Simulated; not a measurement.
This guess for GaCuC6N6 is about to be relaxed.

```cif
data_structure
_symmetry_space_group_name_H-M 'Fm-3m'
_symmetry_Int_Tables_number 225
_cell_length_a 10.1440
_cell_length_b 10.1440
_cell_length_c 10.1440
_cell_angle_alpha 90.000
_cell_angle_beta 90.000
_cell_angle_gamma 90.000
_cell_volume 1043.83
loop_
_atom_site_label
_atom_site_type_symbol
_atom_site_symmetry_multiplicity
_atom_site_Wyckoff_symbol
_atom_site_fract_x
_atom_site_fract_y
_atom_site_fract_z
_atom_site_occupancy
Ga1 Ga 4 b 0.50000 0.00000 0.00000 1
Cu1 Cu 4 a 0.00000 0.00000 0.00000 1
C1 C 24 e 0.18898 0.00000 0.00000 1
N1 N 24 e 0.30432 0.00000 0.00000 1
```

All numbers below come from an electronic-structure code, DFT PBE, scalar-relativistic, plane waves, PAW. Cutoff 420 eV, Gaussian smearing, Γ-centred meshes. Cell and atoms relax first on a coarse mesh and then on a converged one. In between, the cell is made exact in the group found at 0.06 Å. The steps can't lower the symmetry of their start. Collinear spin, starting moments Cu 1.0 μB.

A guess keeps its type if space group and coordination stay and the shape of the cell changes little (axis ratios within about 15 %, angles within 6°); the volume may change.

Problem. Does this structure survive the relaxation?

Solution. It keeps its type. The symmetry stays Fm-3m (No. 225). The volume per atom grows by 10.5 %, from 18.6 to 20.6 Å³. The shortest distance goes from 1.17 Å (C–N) to 1.16 Å (C–N). Counting neighbours within 15 % of an atom's shortest distance, the start has C 1, Cu 6, Ga 6, N 1 and the end C 1, Cu 6, Ga 6, N 1.

Energies over the elements count from the elements' standard structures at the same level (N₂ as a molecule), with no fitted energy shifts.

Problem. At what energy does it end?

Solution. +0.580 eV/atom. The separate elements lie lower, so it is unstable against them.

The last run used collinear spin, a 6×6×6 mesh for its 14-atom cell and Gaussian smearing of 0.02 eV. The reference form of C is held partly by dispersion forces, which this level lacks. The magnetic state reached may not be the lowest. Symmetry constrained the relaxation, so the result can be a saddle point.

Wall time of the runs with 14 atoms in the input, where recorded: PBE single point, 11 s; PBE cell relaxation (2 runs), 57 to 58 s each. They ran on one thread of AMD EPYC 9R45 (Zen 5). Launch command: `dft run input.yaml --threads 1 --pin off --max-ram 2560MiB --backend cpu --events-out ev --progress --plain --runs-dir out`. The times give a sense of scale, and aren't a controlled comparison. The hosts were shared, and the program was a development build.
